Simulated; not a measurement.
A plane-wave DFT run (scalar-relativistic PAW potentials unless the input names others): input and command.

```yaml
crystal:
  lattice:
    - [3.2193002214, 0.0, 0.0]
    - [-1.6096501107, 2.7879957741, 0.0]
    - [0.0, 0.0, 7.8855305408]
  atoms:
    - { symbol: Zn, position: [0.0, 0.0, -9.781e-07] }
    - { symbol: O, position: [0.0, 0.0, 0.2500009781] }
    - { symbol: Zn, position: [0.3333333333, 0.6666666667, 0.3333323552] }
    - { symbol: O, position: [0.3333333333, 0.6666666667, 0.5833343115] }
    - { symbol: Zn, position: [0.6666666667, 0.3333333333, 0.6666656885] }
    - { symbol: O, position: [0.6666666667, 0.3333333333, 0.9166676448] }
basis:
  ecutwfc: 500
kpoints:
  mp_grid: { grid: [12, 11, 5] }
hamiltonian:
  xc: r2scan
scf:
  occupations: { method: gaussian, width: 0.02 }
  max_iter: 75
output:
  forces: true
  eigenvalues: true
  stress: true
```

```bash
dft run input.yaml --threads 1 --pin off --max-ram 2560MiB --backend cpu --events-out ev --progress --plain --runs-dir out
```

Abridged log:
```
Warning: crystal.symmetry: narrowed to the stabiliser of the k-point mesh — unitary ops 18 → 3; excluded 15 operations that carry a point of the 12×11×5 mesh (shift [0, 0, 0]) off the mesh (the run samples exactly the mesh kpoints.mp_grid names, as under crystal.symmetry.detect: false, and its converged state has the mesh's symmetry, not the crystal's; ε∞, the Born charges and the force constants of a linear response (`dielectric:` by the response, `phonons.method: dfpt`) are averaged over those of the crystal's operations that the state keeps within a tolerance, where `mesh_tensors`, `unavera ...
Basis set: ecut = 500 eV, 1811 PW (Γ), exchange–correlation on 96×96×240 points (64 copies of the dense FFT grid, shifted against one another)
Bands: 33, of which v1, the nominal top of the filled ones, is band 27 counted from 1 (26 counted from 0)
Symmetry: 3 space group operations
k-points: 331 of 660 (time reversal used)
SCF iter   1: F=—  HF=-11684.693905 eV  |F-HF|=—  |Δ(HF+E_count)|=         —  Δρ=2.01e-2  dr2=1.41e-1  dr2_τ=1.51e-1  ethr=1.77e-3  ⟨swp⟩=6.1  Hψ=43519  notcnv=0
SCF iter   2: F=—  HF=-11684.731620 eV  |F-HF|=—  |Δ(HF+E_count)|=   3.77e-2  Δρ=4.92e-3  dr2=1.42e-2  dr2_τ=1.01e-3  ethr=2.61e-4  ⟨swp⟩=2.5  Hψ=23171  notcnv=0  defer=535
SCF iter   3: F=—  HF=-11684.727789 eV  |F-HF|=—  |Δ(HF+E_count)|=   3.83e-3  Δρ=4.76e-3  dr2=8.17e-3  dr2_τ=3.23e-4  ethr=2.63e-5  ⟨swp⟩=2.0  Hψ=19788  notcnv=0  defer=204
automatic band count: iteration 3 solves 32 bands in place of 33: the levels show a gap, and the empty bands left out lie too high to hold charge; the band table lists the bands solved (type scf.n_extra_bands for more)
SCF iter   4: F=—  HF=-11684.725965 eV  |F-HF|=—  |Δ(HF+E_count)|=   1.82e-3  Δρ=5.54e-4  dr2=1.89e-4  dr2_τ=4.22e-5  ethr=1.51e-5  ⟨swp⟩=3.0  Hψ=19590  notcnv=0  defer=204
SCF iter   5: F=—  HF=-11684.726072 eV  |F-HF|=—  |Δ(HF+E_count)|=   1.07e-4  Δρ=3.04e-4  dr2=4.10e-5  dr2_τ=3.10e-6  ethr=3.50e-7  ⟨swp⟩=2.4  Hψ=18180  notcnv=0  defer=204
SCF iter   6: F=—  HF=-11684.726102 eV  |F-HF|=—  |Δ(HF+E_count)|=   3.03e-5  Δρ=4.84e-5  dr2=1.98e-6  dr2_τ=2.88e-8  ethr=7.59e-8  ⟨swp⟩=2.0  Hψ=16634  notcnv=0  defer=204
SCF iter   7: F=—  HF=-11684.726103 eV  |F-HF|=—  |Δ(HF+E_count)|=   1.01e-6  Δρ=1.82e-5  dr2=2.08e-7  dr2_τ=1.23e-8  ethr=3.66e-9  ⟨swp⟩=2.0  Hψ=18408  notcnv=0  defer=204
SCF iter   8: F=-11684.726103 eV  HF=-11684.726103 eV  |F-HF|=7.18e-8  |Δ(HF+E_count)|=   4.36e-8  Δρ=1.20e-5  dr2=9.69e-8  dr2_τ=7.76e-9  ethr=1.85e-10  ⟨swp⟩=7.5  Hψ=45872  notcnv=0
SCF 1 converged in 8 iterations: F = -11684.726103 eV  dr2 = 9.69e-8
SCF converged after 8 iterations
Free energy (F): -11684.726103 eV
Harris-Foulkes:  -11684.726103 eV  (|F-HF|=7.18e-8)
Internal energy: -11684.726103 eV  (E = F + TS)
E sigma→0 (E₀):  -11684.726103 eV
Fermi energy:    7.546791 eV
--- Forces (eV/Å), atoms counted from 1 ---
  atom   1  Zn     0.00000103     0.00000209    -0.00005066
  atom   2  O     -0.00000099    -0.00000211    -0.00001121
  atom   3  Zn     0.00000103     0.00000209    -0.00005066
  atom   4  O     -0.00000099    -0.00000211    -0.00001121
  atom   5  Zn     0.00000103     0.00000209    -0.00005066
  atom   6  O     -0.00000099    -0.00000211    -0.00001121
--- Stress (GPa, compression-positive) ---
       -0.003687       0.000008      -0.000010
        0.000008      -0.003502      -0.000016
       -0.000010      -0.000016      -0.001510
  P = ⅓ Tr σ = -0.0029 GPa (-0.029 kbar)
```

One setting here is unusual or wrong in general: a mesh that breaks the symmetry (kpoints.mp_grid.grid: [12, 12, 4] → [12, 11, 5]). For this cell it did little harm to the result: the run converged in 8 SCF iterations with an energy at zero smearing 0.01 meV/atom below the reference's, pressure 0.00 GPa, largest force 0.000 eV/Å, gap on the mesh 1.13 eV. The program drops the symmetry operations that the mesh breaks, which leaves more k-points to solve, 331 here. A reference run on usual settings, whose relaxation ended at this geometry, converged, and the end of its own relaxation has pressure 0.00 GPa, largest force 0.000 eV/Å, gap on the mesh 1.13 eV.

Time: 2 min on 1 thread of Intel(R) Xeon(R) Processor @ 2.70GHz, on a shared host, peak memory 1 GiB.